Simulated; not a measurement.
**ZrS2 (fluorite type): how the settings move a single-point run**

Aim: see which settings change the result for ZrS2 (fluorite type), by how much, and at what cost.

Method: reference: DFT, PBE, PAW with the program's default frozen-core files, scalar-relativistic.

## (1) The structure to begin with

It takes space group Fm-3m (No. 225, cubic). Conventional cell: a = 6.263 Å, b = 6.263 Å, c = 6.263 Å, α = 90.00°, β = 90.00°, γ = 90.00°. Zr (site symmetry m-3m) has 8 S at 2.71 Å as nearest neighbours. Around S (site symmetry -43m) lie 4 Zr at 2.71 Å.

As a file:

```cif
data_structure
_symmetry_space_group_name_H-M 'P 1'
_symmetry_Int_Tables_number 1
_cell_length_a 4.4286
_cell_length_b 4.4286
_cell_length_c 4.4286
_cell_angle_alpha 60.000
_cell_angle_beta 60.000
_cell_angle_gamma 60.000
_cell_volume 61.42
loop_
_atom_site_label
_atom_site_type_symbol
_atom_site_fract_x
_atom_site_fract_y
_atom_site_fract_z
_atom_site_occupancy
Zr1 Zr 0.00000 0.00000 0.00000 1
S1 S 0.25000 0.25000 0.25000 1
S2 S 0.75000 0.75000 0.75000 1
```

## (2) The reference run

input.yaml reads:

```yaml
crystal:
  lattice:
    - [0.0, 3.1314744979, 3.1314744979]
    - [3.1314744979, 0.0, 3.1314744979]
    - [3.1314744979, 3.1314744979, 0.0]
  atoms:
    - { symbol: Zr, position: [0.0, 0.0, 0.0] }
    - { symbol: S, position: [0.25, 0.25, 0.25] }
    - { symbol: S, position: [0.75, 0.75, 0.75] }
kpoints:
  mp_grid: { grid: [12, 12, 12] }
  band_path:
    path:
      - [0.0, 0.0, 0.0]
      - [0.5, 0.0, 0.5]
      - [0.625, 0.25, 0.625]
      - [0.375, 0.375, 0.75]
      - [0.0, 0.0, 0.0]
      - [0.5, 0.5, 0.5]
      - [0.5, 0.25, 0.75]
      - [0.5, 0.0, 0.5]
    npoints: 8
scf:
  occupations: { method: fermi_dirac, width: 0.05 }
hamiltonian:
  xc: pbe
  pseudopotentials: { kind: paw }
output:
  forces: true
  stress: true
  eigenvalues: true
  efg: { contact_densities: true }
  populations: true
  bader: true
  dos: { projected: true, de: 0.2, e_range: [-14, 8] }
  write_density: true
  write_potential: true
  elf: true
  volumetric_format: npy
```

Run with:

```console
dft run input.yaml --threads 1 --pin off --max-ram 3072MiB --backend cpu --events-out ev --progress --plain --runs-dir out
```

From the output:

```text
[...]
Basis set: ecut = 420 eV, 1243 PW (Γ), exchange–correlation on 60×60×60 points (8 copies of the dense FFT grid, shifted against one another)
[...]
k-points: 72 of 1728
[...]
SCF iter   1: F=—  HF=-5991.810229 eV  |F-HF|=—  |Δ(HF+E_count)|=         —  Δρ=4.17e-3  dr2=1.66e-2  ethr=1.77e-3  ⟨swp⟩=5.9  Hψ=6323  notcnv=0
preconditioner: auto → Kerker (q_TF=auto, 2.333 Å⁻¹)  [metal: Δε(μ)=0.037 eV  Ē_g=7.614 eV  σ=0.050 eV  W_gap=0.18  n_scr=14 (ndim 8)  ℏωp=19.0 eV  f_vac=0.026  D(μ)=0.21/eV (n_scr^D=0)]
SCF iter   2: F=—  HF=-5991.807914 eV  |F-HF|=—  |Δ(HF+E_count)|=   2.32e-3  Δρ=1.82e-3  dr2=2.19e-3  ethr=6.93e-5  ⟨swp⟩=1.1  Hψ=1750  notcnv=0
[...]
SCF iter   6: F=—  HF=-5991.809151 eV  |F-HF|=—  |Δ(HF+E_count)|=   5.33e-6  Δρ=1.29e-5  dr2=1.35e-7  ethr=1.00e-8  ⟨swp⟩=2.0  Hψ=1710  notcnv=0
SCF iter   7: F=-5991.809151 eV  HF=-5991.809151 eV  |F-HF|=1.33e-8  |Δ(HF+E_count)|=   3.31e-7  Δρ=2.31e-6  dr2=2.46e-9  ethr=4.17e-10  ⟨swp⟩=9.0  Hψ=7795  notcnv=0
[...]
SCF converged after 7 iterations
Free energy (F): -5991.809151 eV
[...]
E sigma→0 (E₀):  -5991.807896 eV
[...]
Fermi energy:    9.956521 eV
[...]
  P = ⅓ Tr σ = 0.0010 GPa (0.010 kbar)
[...]
```

Run time: 35 s. Hardware: 1 thread, shared host.

## (3) Changed: mp_grid.grid [8, 8, 8]

input.yaml: that of step 2 with these lines changed.

```diff
@@ -10,3 +10,3 @@
 kpoints:
-  mp_grid: { grid: [12, 12, 12] }
+  mp_grid: { grid: [8, 8, 8] }
   band_path:
@@ -33,4 +33,2 @@
   populations: true
-  bader: true
-  dos: { projected: true, de: 0.2, e_range: [-14, 8] }
   write_density: true
```

Run with:

```console
dft run input.yaml --threads 1 --pin off --max-ram 3072MiB --backend cpu --events-out ev --progress --plain --runs-dir out
```

The program printed, cut to the lines that bear on the results:

```text
Zr: output.efg is read without spin–orbit coupling, which moves field gradients at and beside such atoms by some per cent and up to a factor of two; PAW files take it under magnetization.noncollinear and magnetization.spin_orbit
[...]
Pseudopotentials: kind: paw
Pseudopotential: Zr, paw, valence charge 12, recommended cutoff 420 eV (normal)
Pseudopotential: S, paw, valence charge 6, recommended cutoff 420 eV (normal)
Functional definition: PBE
[...]
Crystal: 3 atoms, lattice volume = 61.415 Å³
Basis set: ecut = 420 eV, 1243 PW (Γ), exchange–correlation on 60×60×60 points (8 copies of the dense FFT grid, shifted against one another)
Bands: 16, of which v1, the nominal top of the filled ones, is band 12 counted from 1 (11 counted from 0)
Symmetry: 48 space group operations
Space group: Fm-3m (ITA 225), of the structure as read, at distance tolerance 3.9e-5 Å
k-points: 29 of 512
[...]
SCF iter   1: F=—  HF=-5991.810690 eV  |F-HF|=—  |Δ(HF+E_count)|=         —  Δρ=4.07e-3  dr2=1.52e-2  ethr=1.77e-3  ⟨swp⟩=5.9  Hψ=2530  notcnv=0
[...]
SCF iter   7: F=-5991.810114 eV  HF=-5991.810114 eV  |F-HF|=1.35e-8  |Δ(HF+E_count)|=   3.28e-7  Δρ=2.12e-6  dr2=1.93e-9  ethr=4.17e-10  ⟨swp⟩=9.0  Hψ=3134  notcnv=0
[...]
NSCF: frozen V_eff on 57 k-points
SCF converged after 7 iterations
Free energy (F): -5991.810114 eV
[...]
E sigma→0 (E₀):  -5991.808509 eV
Entropy (-TS):   -0.003210 eV (-1.070 meV/atom)
Fermi energy:    9.953726 eV
[...]
--- Forces (eV/Å), atoms counted from 1 ---
  atom   1  Zr    -0.00000000     0.00000000    -0.00000000
  atom   2  S      0.00000000     0.00000000     0.00000000
  atom   3  S     -0.00000000     0.00000000     0.00000000
[...]
--- Stress (GPa, compression-positive) ---
       -0.037572       0.000000      -0.000000
       -0.000000      -0.037572       0.000000
        0.000000       0.000000      -0.037572
  P = ⅓ Tr σ = -0.0376 GPa (-0.376 kbar)
--- PAW observables at the nuclei: V_zz in 10²¹ V/m², potentials from the cell's mean, atoms counted from 1 ---
  atom   1  Zr V_zz =    +0.000000   η = 0.0000   by run symmetry: forbidden
            electrostatic potential = -5921.569953 V   contact ρ = 490518.425311 e/Å³
  atom   2  S  V_zz =    -0.000000   η = 0.0000   by run symmetry: forbidden
            electrostatic potential = -1636.191701 V   contact ρ = 19768.093664 e/Å³
  atom   3  S  V_zz =    -0.000000   η = 0.0000   by run symmetry: forbidden
            electrostatic potential = -1636.191701 V   contact ρ = 19768.093664 e/Å³
--- Band table (eV; the first three rows and the last of 29) ---
  k-point 0: bands = ["-40.4839", "-18.4297", "-18.4297", "-18.4297", "-4.4952", "-1.2765", "4.5658", "4.5658", "4.5658", "8.9635", "8.9635", "8.9635", "9.8693", "9.8693", "14.5406", "14.5406"]
[...]
--- Löwdin populations: 3 sites ---
  site symbol       q [e]
     0     Zr     11.0790
     1      S      6.3971
     2      S      6.3971
  spilling = 0.005278 (of n_electrons = 24.000000)
```

Wall time 8.8 s (1 thread, shared host).

Changing the k-point mesh hardly moves the energy: -0.3 meV/atom.

## (4) Comparison

| run | ending | energy change | pressure (GPa) | gap (eV) | force (eV/Å) | cycles | time |
| --- | --- | --- | --- | --- | --- | --- | --- |
| reference | converged | 0 | 0.0 | 0.00 | 0.00 | 7 | 35 s |
| 1: mp_grid.grid [8, 8, 8] | converged | -0.3 meV/atom | 0.0 | 0.00 | 0.00 | 7 | 8.8 s |

Times don't compare one to one where runs were asked for different outputs or read a saved state (see the inputs); cycles may leave out searches for a lower state.

Residual by cycle in the longest SCF loop of each run; runs are numbered as in the table. The quantity is the density residual dr2, in eV.

| cycle | reference | run 1 |
| --- | --- | --- |
| 1 | 0.0166 | 0.0152 |
| 2 | 0.00219 | 0.0021 |
| 3 | 5.8e-4 | 5.9e-4 |
| 4 | 5.9e-5 | 6.0e-5 |
| 5 | 2.4e-6 | 2.3e-6 |
| 6 | 1.4e-7 | 1.3e-7 |
| 7 | 2.5e-9 | 1.9e-9 |

What this shows: Changing the k-point mesh hardly moves the energy: -0.3 meV/atom.
